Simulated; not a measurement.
Method: PBEsol, scalar-relativistic; collinear spin; PAW, 420 eV, Γ-centred 10×10×6 mesh, 0.05 eV Gaussian smearing. The datasets are the program's generated set soft_2.

The calculation on XO, where X is one element, gave:

* Space group: P6_3/mmc (No. 194)
* Conventional cell: a = 3.456 Å, b = 3.456 Å, c = 5.917 Å, α = 90.00°, β = 90.00°, γ = 120.00°
* Volume: 15.31 Å³/atom
* Band gap: zero (metallic)
* Density of states at the Fermi level: about 0.3 states/(eV·atom)
* Magnetic state: ferromagnetic (the only order tried)
* Site spin moments: X 6.53; O -0.07 μB
* Spin moment of the cell: 14.00 μB
* f electrons (orthogonalised atomic orbitals): X 6.77
* Formation energy from the elements (0 K, uncorrected): -2.90 eV/atom
* Bulk modulus (Birch–Murnaghan): 115 GPa
* Pressure derivative B0′: 4.4

Sites: X on 2c, O on 2a.

Task: Which element is X?
A. Sm
B. Tb
C. Pm
D. Eu

Result: D. X is Eu, so the compound is EuO.

This is a trial structure; measured cells of the compound in the Crystallography Open Database are in space group Fm-3m (rock salt).

Semilocal functionals without a Hubbard U often give a metal, as here, for f-electron compounds that are insulators. For elements this heavy, spin–orbit coupling would shift levels and gaps; it isn't included here. Site moments are of spin, integrated over atomic spheres. No antiparallel order was tried.

Cost: 5 of the runs behind this (inputs of 4 atoms) took 18 to 30 s of wall time each (median 21 s), on 4 threads (processor not recorded). The program was a development build.
